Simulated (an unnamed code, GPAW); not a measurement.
# A 8-layer slab of K(100): converging a work function

How do cutoff, mesh, smearing and the dipole layer change the work function of a 8-layer slab of K(100)?

Main program and level: GPAW 26.7.0 and the unnamed code; unnamed-code plane waves; slab in vacuum with a dipole correction, relaxation, in the first sound run; inputs show where later runs differ.

## (1) Set-up

The cell holds 8 atoms: 8 K. Cell: a = 5.230 Å, b = 5.230 Å, c = 32.305 Å, α = 90.0°, β = 90.0°, γ = 90.0°. Vacuum lies along c.

Structure file:

```cif
data_structure
_symmetry_space_group_name_H-M 'P 1'
_symmetry_Int_Tables_number 1
_cell_length_a 5.2300
_cell_length_b 5.2300
_cell_length_c 32.3050
_cell_angle_alpha 90.000
_cell_angle_beta 90.000
_cell_angle_gamma 90.000
_cell_volume 883.64
loop_
_atom_site_label
_atom_site_type_symbol
_atom_site_fract_x
_atom_site_fract_y
_atom_site_fract_z
_atom_site_occupancy
K1 K 0.50000 0.50000 0.21668 1
K2 K 0.00000 0.00000 0.29763 1
K3 K 0.50000 0.50000 0.37858 1
K4 K 0.00000 0.00000 0.45953 1
K5 K 0.50000 0.50000 0.54047 1
K6 K 0.00000 0.00000 0.62142 1
K7 K 0.50000 0.50000 0.70237 1
K8 K 0.00000 0.00000 0.78332 1
```

## (2) Relaxation

Forces are removed first; all later runs use this geometry. The lowest 4 atoms are held at bulk positions and keep their forces.

Contents of input.yaml:

```yaml
crystal:
  lattice:
    - [5.23, 0.0, 0.0]
    - [0.0, 5.23, 0.0]
    - [0.0, 0.0, 32.305]
  atoms:
    - { symbol: K, position: [0.5, 0.5, 0.2166847237] }
    - { symbol: K, position: [0.0, 0.0, 0.2976319455] }
    - { symbol: K, position: [0.5, 0.5, 0.3785791673] }
    - { symbol: K, position: [0.0, 0.0, 0.4595263891] }
    - { symbol: K, position: [0.5, 0.5, 0.5404736109] }
    - { symbol: K, position: [0.0, 0.0, 0.6214208327] }
    - { symbol: K, position: [0.5, 0.5, 0.7023680545] }
    - { symbol: K, position: [0.0, 0.0, 0.7833152763] }
kpoints:
  mp_grid: { grid: [6, 6, 1] }
hamiltonian:
  xc: pbe
scf:
  occupations: { method: fermi_dirac, width: 0.1 }
efield:
  axis: 3
  dipole_correction: true
  ramp_width: 0.05
relax:
  f_tol: 0.02
  max_steps: 60
  constraints: [{ sites: [0, 1, 2, 3] }]
output:
  write_potential: true
  write_density: true
  volumetric_format: npy
```

Command:

```console
dft run input.yaml --threads 4 --pin off --max-ram 8192MiB --backend cpu --events-out ev --progress --plain --runs-dir out
```

Numbers of over 12 decimals in the logs are rounded to 6 here.

Log:

```text
Engine: dft, aarch64-unknown-linux-gnu
Pseudopotentials: kind: paw
Pseudopotential: K, paw, valence charge 9, recommended cutoff 420 eV (normal), K.paw
Functional definition: PBE
  parameter kappa = 0.804
  parameter beta = 0.066725
  exchange = pbe_x(kappa = kappa, mu = beta*pi^2/3)
  correlation = pbe_c(beta = beta)
Crystal: 8 atoms, lattice volume = 883.635 Å³
Basis set: ecut = 420 eV, 17331 PW (Γ), exchange–correlation on 72×72×432 points (8 copies of the dense FFT grid, shifted against one another)
Bands: 44, of which v1, the nominal top of the filled ones, is band 36 counted from 1 (35 counted from 0)
Symmetry: 8 space group operations
k-points: 10 of 36
Non-local potential: K, projectors of the file, l = 0: 3, l = 1: 2, l = 2: 2
PAW form: soft (Blöchl's): semilocal exchange-correlation on the pseudo side does not see the compensation charge
PAW one-centre angular grid: K, 110 points (default); XC on 64 Gauss nodes
Initial density: superposition of atomic densities (neutral atoms: chi_scale 0, normalization atom), corrected by the library's trained network
Initial wavefunctions: pseudopotential atomic-orbital guess
Functional: x = pbe(κ = 0.804, μ = 0.219515), c = pbe(β = 0.066725)
SCF iter   1: F=—  HF=-12301.986076 eV  |F-HF|=—  |Δ(HF+E_count)|=         —  Δρ=3.72e-4  dr2=1.40e-2  ethr=1.77e-3  p=0.000 e·Å  D=5.91e-14 V/Å  ΔV_dip=-0.00 eV  dr2_dipole=3.36e-8  V_vac-E_F(+/−)=2.26/2.26 eV  ⟨swp⟩=15.1  Hψ=2296  notcnv=0
efield: sawtooth ramp at fractional position 0.9750 (placed from the atoms, in the widest stretch of the axis that holds none; the zero of the levels goes with the place), width 0.0500; the density the first Hamiltonian is built on has a dipole p = 0.000 e·Å; the dipole correction subtracts the counter field D = 5.91e-14 V/Å, which shifts the + side's vacuum level by -0.00 eV against the − side's; the planar-averaged density in the ramp window peaks in size at 5.5e-5 e/Å³
preconditioner: auto → LDOS  [metal: Δε(μ)=0.069 eV  Ē_g=1.761 eV  σ=0.100 eV  W_gap=0.17  n_scr=90 (ndim 8)  ℏωp=3.5 eV  f_vac=0.317  D(μ)=6.00/eV (n_scr^D=10)  β→1.0]
SCF iter   2: F=—  HF=-12301.990898 eV  |F-HF|=—  |Δ(HF+E_count)|=   4.82e-3  Δρ=2.07e-4  dr2=6.75e-4  ethr=1.94e-5  p=-0.000 e·Å  D=-1.68e-5 V/Å  ΔV_dip=0.00 eV  dr2_dipole=6.33e-8  V_vac-E_F(+/−)=2.26/2.26 eV  ⟨swp⟩=3.3  Hψ=883  notcnv=0
SCF iter   3: F=—  HF=-12301.991180 eV  |F-HF|=—  |Δ(HF+E_count)|=   2.82e-4  Δρ=1.82e-4  dr2=3.84e-4  ethr=9.38e-7  p=-0.000 e·Å  D=-3.66e-6 V/Å  ΔV_dip=0.00 eV  dr2_dipole=4.62e-9  V_vac-E_F(+/−)=2.24/2.24 eV  ⟨swp⟩=2.0  Hψ=755  notcnv=0
SCF iter   4: F=—  HF=-12301.991087 eV  |F-HF|=—  |Δ(HF+E_count)|=   9.24e-5  Δρ=3.26e-5  dr2=2.12e-5  ethr=5.34e-7  p=-0.000 e·Å  D=-2.02e-6 V/Å  ΔV_dip=0.00 eV  dr2_dipole=1.48e-9  V_vac-E_F(+/−)=2.24/2.24 eV  ⟨swp⟩=2.0  Hψ=718  notcnv=0
iter 5 did not close the SCF: its close was put off for the readings that it lacked (scf_convergence_deferred on its scf_iter line)
SCF iter   5: F=-12301.991089 eV  HF=-12301.991089 eV  |F-HF|=1.03e-7  |Δ(HF+E_count)|=   2.03e-6  Δρ=6.83e-6  dr2=1.43e-6  ethr=2.94e-8  p=-0.000 e·Å  D=-2.44e-7 V/Å  ΔV_dip=0.00 eV  dr2_dipole=1.91e-11  V_vac-E_F(+/−)=2.24/2.24 eV  ⟨swp⟩=2.6  Hψ=772  notcnv=0
SCF iter   6: F=-12301.991090 eV  HF=-12301.991090 eV  |F-HF|=6.32e-8  |Δ(HF+E_count)|=   5.01e-7  Δρ=3.34e-6  dr2=1.49e-7  ethr=1.98e-9  p=-0.000 e·Å  D=-2.03e-7 V/Å  ΔV_dip=0.00 eV  dr2_dipole=1.23e-11  V_vac-E_F(+/−)=2.24/2.24 eV  ⟨swp⟩=9.4  Hψ=3592  notcnv=0
WARN: efield: at this solve's end the planar-averaged density reaches 3.52e-5 e/Å³ inside the ramp window [0.9440, 0.0560] (bound 1e-5 e/Å³); the window's nearer edge stands 5.19 Å from this solve's nearest atom along the axis. Its work functions, free energy, forces, stress, dipole, levels and responses can be off, and this figure does not tell by how much. A short vacuum, a low `basis.ecutwfc` or `basis.ecutrho_ratio` and negative occupations (`scf.occupations.method`) can put density there. See the manual's quickstart, § The vacuum guard
SCF 1 converged in 6 iterations: F = -12301.991090 eV  dr2 = 1.49e-7
  greatest PAW one-centre occupation: 0.988 electrons in one spin orbital (limit 2), on the K atom at site 2 (counted from 0), in its partial waves of l = 0
relax step   1: F+E_penalty+E_count = -12301.99108976 eV  Δ(F+E_penalty+E_count) = +0.000e0 eV  max|allowed force component| = 2.400e-2 eV/Å  Δτ_max = 0.0000 Å  (6 SCF iters, dr2 threshold 1.00e-5 eV, accepted)
Initial density: handed on by an earlier stage of this run
Initial wavefunctions: those handed on with the density
iter 1 solved again at ethr=2.51e-7 eV; its pass at ethr=3.10e-3 eV (dr2=1.80e-4 eV) is discarded
SCF iter   1: F=—  HF=-12301.991358 eV  |F-HF|=—  |Δ(HF+E_count)|=         —  Δρ=4.25e-5  dr2=2.30e-4  ethr=2.51e-7  p=-0.000 e·Å  D=-2.04e-7 V/Å  ΔV_dip=0.00 eV  dr2_dipole=8.02e-5  V_vac-E_F(+/−)=2.24/2.24 eV  ⟨swp⟩=3.0  Hψ=1292  notcnv=0
efield: sawtooth ramp at fractional position 0.9750 (handed on by an earlier solve), width 0.0500; the density the first Hamiltonian is built on has a dipole p = -0.000 e·Å; the dipole correction subtracts the counter field D = -2.04e-7 V/Å, which shifts the + side's vacuum level by +0.00 eV against the − side's; the planar-averaged density in the ramp window peaks in size at 3.8e-5 e/Å³
preconditioner: auto → LDOS  [metal: Δε(μ)=0.072 eV  Ē_g=1.763 eV  σ=0.100 eV  W_gap=0.18  n_scr=90 (ndim 8)  ℏωp=3.5 eV  f_vac=0.318  D(μ)=5.98/eV (n_scr^D=10)  β→1.0]
SCF iter   2: F=—  HF=-12301.991345 eV  |F-HF|=—  |Δ(HF+E_count)|=   1.30e-5  Δρ=2.50e-5  dr2=6.16e-6  ethr=2.51e-7  p=-0.000 e·Å  D=-7.37e-5 V/Å  ΔV_dip=0.00 eV  dr2_dipole=4.29e-10  V_vac-E_F(+/−)=2.24/2.24 eV  ⟨swp⟩=1.4  Hψ=450  notcnv=0
SCF iter   3: F=—  HF=-12301.991530 eV  |F-HF|=—  |Δ(HF+E_count)|=   1.85e-4  Δρ=1.87e-5  dr2=3.25e-6  ethr=8.56e-9  p=-0.000 e·Å  D=-3.13e-5 V/Å  ΔV_dip=0.00 eV  dr2_dipole=4.37e-7  V_vac-E_F(+/−)=2.24/2.24 eV  ⟨swp⟩=2.0  Hψ=835  notcnv=0
SCF iter   4: F=—  HF=-12301.991529 eV  |F-HF|=—  |Δ(HF+E_count)|=   9.97e-7  Δρ=3.06e-6  dr2=2.03e-7  ethr=4.52e-9  p=-0.000 e·Å  D=-1.73e-5 V/Å  ΔV_dip=0.00 eV  dr2_dipole=1.79e-9  V_vac-E_F(+/−)=2.24/2.24 eV  ⟨swp⟩=2.1  Hψ=707  notcnv=0
SCF iter   5: F=-12301.991529 eV  HF=-12301.991529 eV  |F-HF|=8.25e-9  |Δ(HF+E_count)|=   1.17e-7  Δρ=9.56e-7  dr2=1.73e-8  ethr=1.39e-10  p=0.000 e·Å  D=6.31e-6 V/Å  ΔV_dip=-0.00 eV  dr2_dipole=1.35e-9  V_vac-E_F(+/−)=2.24/2.24 eV  ⟨swp⟩=10.5  Hψ=2968  notcnv=0
[...]
WARN: efield: at this solve's end the planar-averaged density reaches 5.04e-5 e/Å³ inside the ramp window [0.9440, 0.0560] (bound 1e-5 e/Å³); the window's nearer edge stands 4.98 Å from this solve's nearest atom along the axis. Its work functions, free energy, forces, stress, dipole, levels and responses can be off, and this figure does not tell by how much. A short vacuum, a low `basis.ecutwfc` or `basis.ecutrho_ratio` and negative occupations (`scf.occupations.method`) can put density there. See the manual's quickstart, § The vacuum guard
SCF 3 converged in 7 iterations: F = -12301.993669 eV  dr2 = 9.59e-8
relax step   3: F+E_penalty+E_count = -12301.99366919 eV  Δ(F+E_penalty+E_count) = -2.140e-3 eV  max|allowed force component| = 3.529e-3 eV/Å  Δτ_max = 0.1942 Å  (7 SCF iters, accepted)
SCF iter   1: F=—  HF=-12301.993528 eV  |F-HF|=—  |Δ(HF+E_count)|=         —  Δρ=1.16e-4  dr2=2.68e-3  ethr=2.21e-5  p=0.001 e·Å  D=1.13e-4 V/Å  ΔV_dip=-0.00 eV  dr2_dipole=1.58e-3  V_vac-E_F(+/−)=2.23/2.24 eV  ⟨swp⟩=3.6  Hψ=1082  notcnv=0
efield: sawtooth ramp at fractional position 0.9750 (handed on by an earlier solve), width 0.0500; the density the first Hamiltonian is built on has a dipole p = 0.001 e·Å; the dipole correction subtracts the counter field D = 1.13e-4 V/Å, which shifts the + side's vacuum level by -0.00 eV against the − side's; the planar-averaged density in the ramp window peaks in size at 5.9e-5 e/Å³
preconditioner: auto → LDOS  [metal: Δε(μ)=0.059 eV  Ē_g=1.753 eV  σ=0.100 eV  W_gap=0.15  n_scr=90 (ndim 8)  ℏωp=3.5 eV  f_vac=0.310  D(μ)=6.10/eV (n_scr^D=10)  β→1.0]
SCF iter   2: F=—  HF=-12301.993773 eV  |F-HF|=—  |Δ(HF+E_count)|=   2.45e-4  Δρ=8.64e-5  dr2=3.75e-3  ethr=3.73e-6  p=0.002 e·Å  D=4.71e-4 V/Å  ΔV_dip=-0.02 eV  dr2_dipole=4.80e-3  V_vac-E_F(+/−)=2.23/2.24 eV  ⟨swp⟩=1.2  Hψ=522  notcnv=0
SCF iter   3: F=—  HF=-12301.993687 eV  |F-HF|=—  |Δ(HF+E_count)|=   8.66e-5  Δρ=2.72e-5  dr2=5.68e-4  ethr=3.73e-6  p=0.001 e·Å  D=2.05e-4 V/Å  ΔV_dip=-0.01 eV  dr2_dipole=7.05e-4  V_vac-E_F(+/−)=2.23/2.24 eV  ⟨swp⟩=1.0  Hψ=440  notcnv=0
SCF iter   4: F=—  HF=-12301.993685 eV  |F-HF|=—  |Δ(HF+E_count)|=   1.95e-6  Δρ=4.26e-5  dr2=7.13e-5  ethr=7.89e-7  p=0.000 e·Å  D=3.87e-5 V/Å  ΔV_dip=-0.00 eV  dr2_dipole=7.94e-5  V_vac-E_F(+/−)=2.24/2.24 eV  ⟨swp⟩=1.0  Hψ=440  notcnv=0
SCF iter   5: F=—  HF=-12301.993808 eV  |F-HF|=—  |Δ(HF+E_count)|=   1.24e-4  Δρ=8.42e-6  dr2=2.72e-5  ethr=9.91e-8  p=0.000 e·Å  D=7.10e-5 V/Å  ΔV_dip=-0.00 eV  dr2_dipole=3.70e-5  V_vac-E_F(+/−)=2.23/2.24 eV  ⟨swp⟩=1.2  Hψ=442  notcnv=0
SCF iter   6: F=—  HF=-12301.993808 eV  |F-HF|=—  |Δ(HF+E_count)|=   6.25e-7  Δρ=3.02e-6  dr2=1.43e-6  ethr=3.78e-8  p=0.001 e·Å  D=1.54e-4 V/Å  ΔV_dip=-0.00 eV  dr2_dipole=1.78e-6  V_vac-E_F(+/−)=2.23/2.24 eV  ⟨swp⟩=1.0  Hψ=440  notcnv=0
SCF iter   7: F=—  HF=-12301.993808 eV  |F-HF|=—  |Δ(HF+E_count)|=   2.79e-8  Δρ=8.92e-7  dr2=7.49e-7  ethr=1.99e-9  p=0.001 e·Å  D=1.56e-4 V/Å  ΔV_dip=-0.01 eV  dr2_dipole=9.48e-7  V_vac-E_F(+/−)=2.23/2.24 eV  ⟨swp⟩=2.0  Hψ=477  notcnv=0
SCF iter   8: F=-12301.993808 eV  HF=-12301.993808 eV  |F-HF|=6.80e-8  |Δ(HF+E_count)|=   1.20e-8  Δρ=2.97e-7  dr2=3.01e-8  ethr=1.39e-10  p=0.001 e·Å  D=1.53e-4 V/Å  ΔV_dip=-0.00 eV  dr2_dipole=3.94e-8  V_vac-E_F(+/−)=2.23/2.24 eV  ⟨swp⟩=9.1  Hψ=2772  notcnv=0
WARN: efield: at this solve's end the planar-averaged density reaches 5.56e-5 e/Å³ inside the ramp window [0.9440, 0.0560] (bound 1e-5 e/Å³); the window's nearer edge stands 4.91 Å from this solve's nearest atom along the axis. Its work functions, free energy, forces, stress, dipole, levels and responses can be off, and this figure does not tell by how much. A short vacuum, a low `basis.ecutwfc` or `basis.ecutrho_ratio` and negative occupations (`scf.occupations.method`) can put density there. See the manual's quickstart, § The vacuum guard
SCF 4 converged in 8 iterations: F = -12301.993808 eV  dr2 = 3.01e-8
relax step   4: F+E_penalty+E_count = -12301.99380780 eV  Δ(F+E_penalty+E_count) = -1.386e-4 eV  max|allowed force component| = 1.634e-3 eV/Å  Δτ_max = 0.0608 Å  (8 SCF iters, accepted)
NSCF: frozen V_eff on 10 k-points
the band table was solved once a step of the walk had ended and its energy, with any forces and stress, was formed, with the checks that follow a solve (2472 applications of the Hamiltonian). They found nothing against the state; the energy, forces and stress were not computed again (output.eigenvalues in the input reference)
WARN: The output density's exchange-correlation potential varies sharply where the density is thin. Do not read a vacuum level from v_tot or v_xc, or from such a field of the output density. On a cell that repeats whose density bears no net charge and no dipole along the vacuum's axis use v_es (v_loc + v_h of the components); under efield.dipole_correction with no amplitude use v_es + v_field, which holds any externa [...]
SCF converged after 8 iterations
Free energy (F): -12301.993808 eV
Harris-Foulkes:  -12301.993808 eV  (|F-HF|=6.80e-8)
Internal energy: -12301.790017 eV  (E = F + TS)
E sigma→0 (E₀):  -12301.891913 eV
Entropy (-TS):   -0.203791 eV (-25.474 meV/atom)
Fermi energy:    0.471007 eV
Dipole field:    D = 0.000026 V/Å  (p = 0.000128 e·Å, saw-weighted, corrected)
Work function:   Φ+ = 2.2343 eV   Φ− = 2.2361 eV
Levels:          The Fermi level and band energies are counted from a zero that moves with the ramp; work functions are not
Vacuum region:   at the solve's end the planar-averaged density reaches 5.56e-5 e/Å³ inside the ramp window [0.9440, 0.0560] (bound 1e-5 e/Å³)
--- Per-component energies (eV) ---
  E_band       = -1240.264033
  E_kinetic    = 2017.195567
  E_local      = -17130.660313  (includes V_loc(G=0)·N_el)
  E_nonlocal   = 103.491625
  E_hartree    = 7652.268610
  E_xc         = -1069.589626
  E_vxc        = -1303.688050  (∫ρ·V_xc dr)
  E_paw        = -6254.761047  (= ΣΔE_a)
  E_vpaw       = -231.144273  (= ΣTr[D̂ρ^β])
  E_aug_tail   = -0.000027  (compensation charges beyond the density's cutoff)
  E_efield     = 0.000000  (sawtooth field / dipole correction)
  E_vefield    = -0.000156  (∫n·V_field dr)
  E_ewald      = 2380.265193
  E_smearing   = -0.203791  (= −TS)
  E_closure    = -0.000000  (closes the sum)
  Σ components = -12301.993808   (vs F -12301.993808, Δ=0.00e0)
--- Forces (eV/Å), atoms counted from 1 ---
  atom   1  K     -0.00000000     0.00000000    -0.02372163
  atom   2  K     -0.00000000     0.00000000     0.01125745
  atom   3  K     -0.00000000     0.00000000    -0.00421288
  atom   4  K     -0.00000000     0.00000000     0.01628961
  atom   5  K      0.00000000     0.00000000    -0.00023730
  atom   6  K      0.00000000     0.00000000    -0.00051213
  atom   7  K      0.00000000     0.00000000     0.00163433
  atom   8  K      0.00000000     0.00000000    -0.00048733
  max |Σ_I F_I| component: 1.01e-5 eV/Å
--- Band table (eV; the first three rows and the last of 10) ---
  k-point 0: bands = [... 32 lower, -1.6335, -1.4203, -1.0640, -0.5988, -0.0445, 0.5433, 1.0991, 1.6647, ... 4 higher]
  k-point 1: bands = [... 32 lower, -1.4587, -1.2485, -0.8972, -0.4381, 0.1088, 0.6886, 1.2333, 1.7245, ... 4 higher]
  k-point 2: bands = [... 32 lower, -0.9498, -0.7483, -0.4122, 0.0270, 0.5490, 0.8420, 1.0163, 1.1001, ... 4 higher]
  k-point 9: bands = [... 32 lower, 1.0062, 1.0120, 1.2248, 1.2248, 1.2248, 1.2259, 1.3397, 1.3397, ... 4 higher]
--- Relaxed structure (4 steps of the walk, 4 accepted, 0 SCFs on fresh bases) ---
  F+E_penalty+E_count = -12301.99380780 eV   max|allowed force component| = 1.634e-3 eV/Å
  atoms:
    - { symbol: K, position: [0.5, 0.5, 0.2166847237] }
    - { symbol: K, position: [0.0, 0.0, 0.2976319455] }
    - { symbol: K, position: [0.5, 0.5, 0.3785791673] }
    - { symbol: K, position: [0.0, 0.0, 0.4595263891] }
    - { symbol: K, position: [0.5, 0.5, 0.542680] }
    - { symbol: K, position: [0, 0.0, 0.625669] }
    - { symbol: K, position: [0.5, 0.5, 0.707814] }
    - { symbol: K, position: [0, 0.0, 0.791907] }
```

The job ended after 31 s (4 threads of Arm Neoverse V1, shared host; peak memory 1.2 GiB).

Step by step:

```
step  energy less that of the first step (eV)  largest force component (eV/Å)
   1                                   0.0000                          0.0240
   2                                  -0.0004                          0.0218
   3                                  -0.0026                          0.0035
   4                                  -0.0027                          0.0016
```

Forces are held to the 8 operations that the run works with; a distortion that breaks them can't arise in this run.

The atoms that moved most (Å):

```
atom     dx     dy     dz  length
  K8  0.000  0.000  0.278   0.278
  K7  0.000  0.000  0.176   0.176
  K6  0.000  0.000  0.137   0.137
  K5  0.000  0.000  0.071   0.071
```

Numbers from this step:

* free energy: -12301.9938 eV
* smearing term TS: 0.2038 eV
* symmetry operations: 8
* upper work function: 2.234 eV
* lower work function: 2.236 eV
* dipole along the normal: 1.28e-4 e·Å
* dipole field: 2.62e-5 V/Å
* vacuum level above: 2.705 eV
* vacuum level below: 2.707 eV

The electrostatic potential energy of an electron (with the applied field's), less the Fermi level, planar mean oscillates, so the rows of the table below give means over windows of 2.69 Å about each position, cut where the curve ends. Its maxima inside the range that stand out by 2 % of the span (Å: eV): 8.4: 0.916, 10.9: 0.906, 13.5: 0.895, 16.2: 1.02, 18.8: 0.994, 21.5: 0.950, 24.2: 1.06. Its minima: 7.0: -2.80, 9.6: -2.63, 12.3: -2.64, 14.8: -2.65, 17.5: -2.64, 20.2: -2.64, 22.9: -2.63, 25.6: -2.80.

Table of electrostatic potential energy of an electron (with the applied field's), less the Fermi level, planar mean by z; means over each step:

```
z (Å)  electrostatic potential energy of an electron (with the applied field's), less the Fermi level, planar mean (eV)
 1.34                                                                                                              2.24
 4.04                                                                                                              2.09
 6.73                                                                                                            -0.608
 9.42                                                                                                            -0.632
12.11                                                                                                            -0.643
14.80                                                                                                            -0.627
17.48                                                                                                            -0.606
20.18                                                                                                            -0.613
22.87                                                                                                            -0.591
25.56                                                                                                            -0.651
28.25                                                                                                              2.00
30.94                                                                                                              2.23
```

The valence density, planar mean oscillates, so the rows of the table below give means over windows of 2.69 Å about each position, cut where the curve ends. Its maxima inside the range that stand out by 2 % of the span (Å: e/Å³): 7.0: 0.265, 9.6: 0.266, 12.3: 0.267, 14.8: 0.266, 17.5: 0.266, 20.2: 0.267, 22.9: 0.266, 25.6: 0.265. Its minima: 8.4: 0.0261, 10.9: 0.0245, 13.6: 0.0251, 16.2: 0.0231, 18.8: 0.0230, 21.5: 0.0234, 24.2: 0.0231.

Table of valence density, planar mean by z; means over each step:

```
z (Å)  valence density, planar mean (e/Å³)
 1.34                               3.4e-5
 4.04                              0.00164
 6.73                                0.118
 9.42                                0.123
12.11                                0.123
14.80                                0.123
17.48                                0.122
20.18                                0.123
22.87                                0.123
25.56                                0.120
28.25                              0.00257
30.94                               5.8e-5
```

The relaxation lowered the energy of the cell by 0.00272 eV.

[end of part 1 of 3]

[Logs are printed without paths, hosts, clocks, repeated set-up lines and the standing remarks that a program may print on its own settings, such as how far it seeks lower states.]

[Hosts, paths, dates, database ids (printed as entryN), source tags and the programs' standing remarks are cut or masked in the printed files.]
